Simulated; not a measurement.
An input:

```yaml
crystal:
  lattice:
    - [6.3716922484, 0.0, 0.0]
    - [-3.1858461242, 5.5180473522, 0.0]
    - [0.0, 0.0, 4.9902282226]
  atoms:
    - { symbol: Se, position: [0.1533283318, 1.0, 0.3333333333] }
    - { symbol: Se, position: [1.0, 0.1533283318, 0.6666666667] }
    - { symbol: Se, position: [0.8466716682, 0.8466716682, 0.0] }
hamiltonian:
  xc: revpbe0
  pseudopotentials:
    kind: paw
    paw:
      Se: "pseudopotentials/Se.paw"
basis:
  ecutwfc: 420
  fft_grid_basis: typed
kpoints:
  mp_grid: { grid: [3, 3, 4], shift: [0, 0, 0] }
magnetization:
  spin_polarized: false
scf:
  occupations: { method: fermi_dirac, width: 0.1 }
```

Output

```
Engine: dft, x86_64-unknown-linux-gnu
Pseudopotentials: kind: paw
Pseudopotential: Se, paw, valence charge 16, recommended cutoff 420 eV (normal) 
Functional definition: revPBE0
  parameter a = 0.25
  parameter kappa = 1.245
  parameter beta = 0.06672455060314922
  exchange = (1 - a)*pbe_x(kappa = kappa, mu = beta*pi^2/3) + a*exact_x
  correlation = pbe_c(beta = beta)
Crystal: 3 atoms, lattice volume = 175.453 Å³
Basis set: ecut = 420 eV, 3437 PW (Γ)
Bands: 29, of which v1, the nominal top of the filled ones, is band 24 counted from 1 (23 counted from 0)
Symmetry: 6 space group operations
Space group: P3121 (ITA 152), of the structure as read, at distance tolerance 5.6e-5 Å
k-points: 10 of 36 (time reversal used)
Non-local potential: Se, projectors of the file, l = 0: 2, l = 1: 2, l = 2: 3, l = 3: 1
PAW form: soft (Blöchl's): semilocal exchange-correlation on the pseudo side does not see the compensation charge
PAW frozen core: Se, regenerated for the run's functional, and the local potential with it (the file was generated under x = pbe(κ = 0.804, μ = 0.2195149727645171), c = pbe(β = 0.06672455060314922))
PAW one-centre angular grid: Se, 590 points (default); XC on 64 Gauss nodes
Initial density: superposition of atomic densities (neutral atoms: chi_scale 0, normalization atom), corrected by the library's trained network
Initial wavefunctions: pseudopotential atomic-orbital guess
Functional: x = revpbe(κ = 1.245, μ = 0.2195149727645171), c = pbe(β = 0.06672455060314922), warm-up for x = 0.75 revpbe(κ = 1.245, μ = 0.2195149727645171) + 0.25 exact, c = pbe(β = 0.06672455060314922)
SCF iter   1: F=—  HF=-16420.350925 eV  |F-HF|=—  |Δ(HF+E_count)|=         —  Δρ=1.87e-3  dr2=5.64e-3  ethr=1.77e-3  ⟨swp⟩=9.9  Hψ=1233  notcnv=0  reapply=1
SCF iter   2: F=—  HF=-16420.353855 eV  |F-HF|=—  |Δ(HF+E_count)|=   2.93e-3  Δρ=7.64e-4  dr2=6.94e-4  ethr=1.18e-5  ⟨swp⟩=4.2  Hψ=689  notcnv=0  defer=7
SCF iter   3: F=-16420.354976 eV  HF=-16420.354883 eV  |F-HF|=9.30e-5  |Δ(HF+E_count)|=   1.03e-3  Δρ=2.77e-4  dr2=8.89e-5  ethr=1.45e-6  ⟨swp⟩=3.3  Hψ=643  notcnv=0
SCF 1 stopped early in 3 iterations: F = -16420.354976 eV  dr2 = 8.89e-5
Initial density: handed on by an earlier stage of this run
Initial wavefunctions: those handed on with the density
Functional: x = 0.75 revpbe(κ = 1.245, μ = 0.2195149727645171) + 0.25 exact, c = pbe(β = 0.06672455060314922)
Frozen-core exchange: fock
SCF iter   1: F=—  HF=-16421.105685 eV  |F-HF|=—  |Δ(HF+E_count)|=         —  Δρ=3.25e-3  dr2=1.02e-2  ethr=1.85e-6  ⟨swp⟩=10.3  Hψ=1328  notcnv=0
SCF iter   2: F=—  HF=-16421.094332 eV  |F-HF|=—  |Δ(HF+E_count)|=   1.14e-2  Δρ=1.45e-3  dr2=2.56e-3  ethr=1.85e-6  ⟨swp⟩=4.0  Hψ=927  notcnv=0
SCF iter   3: F=—  HF=-16421.093753 eV  |F-HF|=—  |Δ(HF+E_count)|=   5.79e-4  Δρ=3.91e-4  dr2=2.80e-3  ethr=1.85e-6  ⟨swp⟩=3.0  Hψ=680  notcnv=0
SCF iter   4: F=—  HF=-16421.110494 eV  |F-HF|=—  |Δ(HF+E_count)|=   1.67e-2  Δρ=5.62e-4  dr2=4.81e-4  ethr=2.17e-7  ⟨swp⟩=4.1  Hψ=1064  notcnv=0
iter 5 solved again at ethr=1.56e-8 eV; its pass at ethr=2.17e-7 eV (dr2=7.50e-6 eV) is discarded
SCF iter   5: F=—  HF=-16421.110324 eV  |F-HF|=—  |Δ(HF+E_count)|=   1.70e-4  Δρ=6.03e-5  dr2=1.39e-4  ethr=1.56e-8  ⟨swp⟩=3.0  Hψ=1347  notcnv=0  defer=10
SCF iter   6: F=—  HF=-16421.110945 eV  |F-HF|=—  |Δ(HF+E_count)|=   6.21e-4  Δρ=1.29e-4  dr2=3.52e-5  ethr=1.56e-8  ⟨swp⟩=4.2  Hψ=950  notcnv=0
SCF iter   7: F=-16421.110935 eV  HF=-16421.110935 eV  |F-HF|=1.09e-7  |Δ(HF+E_count)|=   9.54e-6  Δρ=7.01e-6  dr2=7.84e-6  ethr=1.56e-8  ⟨swp⟩=4.0  Hψ=680  notcnv=0
SCF 2 stopped early in 7 iterations: F = -16421.110935 eV  dr2 = 7.84e-6
hybrid outer 1: dexx = +2.090e-2 eV, tail = 3.77e-4 eV
Frozen-core exchange: fock
SCF iter   1: F=—  HF=-16421.111597 eV  |F-HF|=—  |Δ(HF+E_count)|=         —  Δρ=4.72e-5  dr2=3.45e-6  ethr=3.93e-6  ⟨swp⟩=3.8  Hψ=598  notcnv=0
SCF iter   2: F=—  HF=-16421.111603 eV  |F-HF|=—  |Δ(HF+E_count)|=   5.74e-6  Δρ=1.97e-5  dr2=1.37e-6  ethr=5.21e-9  ⟨swp⟩=4.0  Hψ=1035  notcnv=0
SCF iter   3: F=—  HF=-16421.111607 eV  |F-HF|=—  |Δ(HF+E_count)|=   4.06e-6  Δρ=8.83e-6  dr2=1.64e-7  ethr=6.87e-10  ⟨swp⟩=3.8  Hψ=814  notcnv=0  defer=4
iter 4 solved again at ethr=1.69e-11 eV; its pass at ethr=2.28e-10 eV (dr2=8.11e-9 eV) is discarded
SCF iter   4: F=-16421.111607 eV  HF=-16421.111607 eV  |F-HF|=2.30e-8  |Δ(HF+E_count)|=   1.78e-7  Δρ=2.68e-6  dr2=1.03e-8  ethr=1.69e-11  ⟨swp⟩=3.0  Hψ=1240  notcnv=0  defer=17
SCF 3 converged in 4 iterations: F = -16421.111607 eV  dr2 = 1.03e-8
hybrid outer 2: dexx = +6.208e-6 eV, tail = 3.22e-7 eV, Δε = 2.73e-3 eV (about 2.00e-4 eV left of the loop's levels)
hybrid SCF converged: 2 outer / 11 inner (+3 warm-up), last move |dexx| = 6.21e-6 eV, tail = 3.22e-7 eV
Stability not checked: this state was not tested for a lower state beside it, because the functional holds exact exchange (a hybrid, or Hartree-Fock), whose exchange loop this test does not read (fock_operator; see scf.lower_state_search)
Free energy (F): -16421.111608 eV
Frozen-core exchange: fock
Harris-Foulkes:  -16421.111608 eV  (|F-HF|=2.30e-8)
Internal energy: -16421.111608 eV  (E = F + TS)
E sigma→0 (E₀):  -16421.111608 eV
Entropy (-TS):   -0.000000 eV (-0.000 meV/atom)
Fermi energy:    0.653591 eV
--- Per-component energies (eV) ---
  E_band       = -1693.382540
  E_kinetic    = 347.231829
  E_local      = -11389.671402  (includes V_loc(G=0)·N_el)
  E_nonlocal   = -1787.921077
  E_hartree    = 5467.527601
  E_xc         = -238.292033
  E_vxc        = -223.496066  (∫ρ·V_xc dr)
  E_exx        = -224.047716  (= α·E_x^exact, valence–valence)
  E_paw        = -5591.378494  (= ΣΔE_a)
  E_vpaw       = 873.515053  (= ΣTr[D̂ρ^β])
  E_aug_tail   = -0.001809  (compensation charges beyond the density's cutoff)
  E_ewald      = -3000.829040
  E_core_change = -3.729465  (= ΣΔE_core)
  E_smearing   = -0.000000  (= −TS)
  E_closure    = 0.000000  (closes the sum)
  Σ components = -16421.111608   (vs F -16421.111608, Δ=0.00e0)
--- Band table (eV; the first three rows and the last of 10) ---
  k-point 0: bands = ["-52.4100", "-52.4100", "-52.3707", "-52.3636", "-52.3636", "-52.3167", "-52.1528", "-52.1472", "-52.1472", "-52.0892", "-52.0892", "-52.0846", "-52.0532", "-52.0259", "-52.0259", "-17.1258", "-13.1180", "-13.1180", "-5.0308", "-5.0308", "-3.5412", "-3.0008", "-3.0008", "-1.3429", "3.5509", "3.5509"]
  k-point 1: bands = ["-52.4243", "-52.3920", "-52.3724", "-52.3686", "-52.3544", "-52.3234", "-52.1524", "-52.1497", "-52.1448", "-52.0908", "-52.0873", "-52.0850", "-52.0500", "-52.0333", "-52.0213", "-16.8225", "-14.6295", "-11.8056", "-5.5217", "-5.0750", "-3.9304", "-2.3827", "-2.2217", "-1.3465", "2.9344", "3.5855"]
  k-point 2: bands = ["-52.4297", "-52.3786", "-52.3786", "-52.3703", "-52.3393", "-52.3393", "-52.1515", "-52.1515", "-52.1438", "-52.0915", "-52.0859", "-52.0859", "-52.0422", "-52.0422", "-52.0197", "-15.9487", "-15.9487", "-11.2333", "-5.9892", "-4.6717", "-4.6717", "-1.4920", "-1.4920", "-1.4338", "2.5044", "3.1743"]
  k-point 9: bands = ["-52.4297", "-52.3786", "-52.3786", "-52.3703", "-52.3393", "-52.3393", "-52.1515", "-52.1515", "-52.1438", "-52.0915", "-52.0859", "-52.0859", "-52.0422", "-52.0422", "-52.0197", "-15.9432", "-15.9432", "-11.2644", "-6.0251", "-4.7429", "-4.7429", "-1.4271", "-1.3405", "-1.3405", "2.4155", "3.6421"]
  guard bands above this table: 3 of the run's 29 bands. The solve was not asked for them (output.publish_guard_bands: true or output.eigenvalues: true publishes all)
```

Time and hardware: the run behind this (3 atoms in its input) needed 11 s on 4 threads (processor not recorded). The program was a development build.
